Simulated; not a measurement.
Recipe of this trial structure of Mg₃ZnO₄: species swapped into a database cell of MnB4Mo3 (Pm, No. 6), with Zn on the Mn sites, O on the B sites and Mg on the Mo sites. Lengths were set from tabulated atomic sizes, so they are only a guess.

```xyz
8
Lattice="4.5455 0.0000 0.0000 0.0000 3.1031 0.0000 -2.1955 0.0000 5.9298" Properties=species:S:1:pos:R:3 pbc="T T T"
Mg    2.2875    1.5515    2.5334
Mg    1.1940    0.0000    0.4091
Mg    0.0572    0.0000    3.4287
Zn    1.2671    1.5515    5.5263
O    -0.0762    1.5515    1.6280
O    -1.2086    1.5515    4.6442
O     2.3549    0.0000    4.3191
O     3.5242    0.0000    1.2302
```

Level of theory: DFT PBE, scalar-relativistic, plane waves, PAW. Cutoff 420 eV, Gaussian smearing, Γ-centred meshes. Cell and atoms relax first on a coarse mesh, the cell is then made exact in the group found at 0.06 to 0.08 Å, and last on a converged mesh; the steps can't lower the symmetry of their start. No spin polarisation.

A guess keeps its type if space group and coordination stay and the shape of the cell changes little (axis ratios within about 15 %, angles within 6°); the volume may change.

Task: Does this structure survive the relaxation?

Result: It doesn't keep its type. The symmetry goes from Pm (No. 6) to Pmmm (No. 47). The volume per atom shrinks by 6.6 %, from 10.5 to 9.8 Å³. The shortest distance goes from 1.86 Å (O–O) to 2.11 Å (Mg–O). Counting neighbours within 15 % of an atom's shortest distance, the start has Mg 7, O 2, Zn 6 and the end Mg 6, O 6, Zn 6. In detail, at the end Mg on a site of symmetry mmm is surrounded by 6 O at 2.11–2.14 Å; Zn has 6 O at 2.14–2.16 Å; O on a site of symmetry mmm has 6 Mg at 2.14 Å; 3 more sites not described.

```yaml
crystal:
  lattice:
    - [3.02603, 0.00000, 0.00000]
    - [0.00000, 4.27014, 0.00000]
    - [0.00000, 0.00000, 6.04264]
  atoms:
    - { symbol: Mg, position: [0.50000, 0.00000, 0.50000] }
    - { symbol: Mg, position: [0.00000, 0.50000, 0.24990] }
    - { symbol: Mg, position: [0.00000, 0.50000, 0.75010] }
    - { symbol: Zn, position: [0.50000, 0.00000, 0.00000] }
    - { symbol: O, position: [0.50000, 0.50000, 0.50000] }
    - { symbol: O, position: [0.50000, 0.50000, 0.00000] }
    - { symbol: O, position: [0.00000, 0.00000, 0.74389] }
    - { symbol: O, position: [0.00000, 0.00000, 0.25611] }
```

Formation energies are uncorrected and refer to the elements' standard structures at the same level (O₂ as a molecule).

Task: At what energy does it end?

Result: −2.335 eV/atom. It lies below the elements, which doesn't yet make it stable against other compounds or structures.

The last run used an 8×6×4 mesh (in the run's order of axes) for its 8-atom cell and Gaussian smearing of 0.02 eV. A later test with randomly moved atoms came back to the same energy, though modes that don't fit the test's cell weren't probed.

Of two of the runs behind this (PBE cell relaxation; inputs of 8 atoms), the shorter took 56 s of wall time and the longer 59 s, on one thread of Intel Xeon at 2.7 GHz. Launch command: `dft run input.yaml --threads 1 --pin off --max-ram 2560MiB --backend cpu --events-out ev --progress --plain --runs-dir out`. The hosts were shared, so the times are rough. The program was a development build.
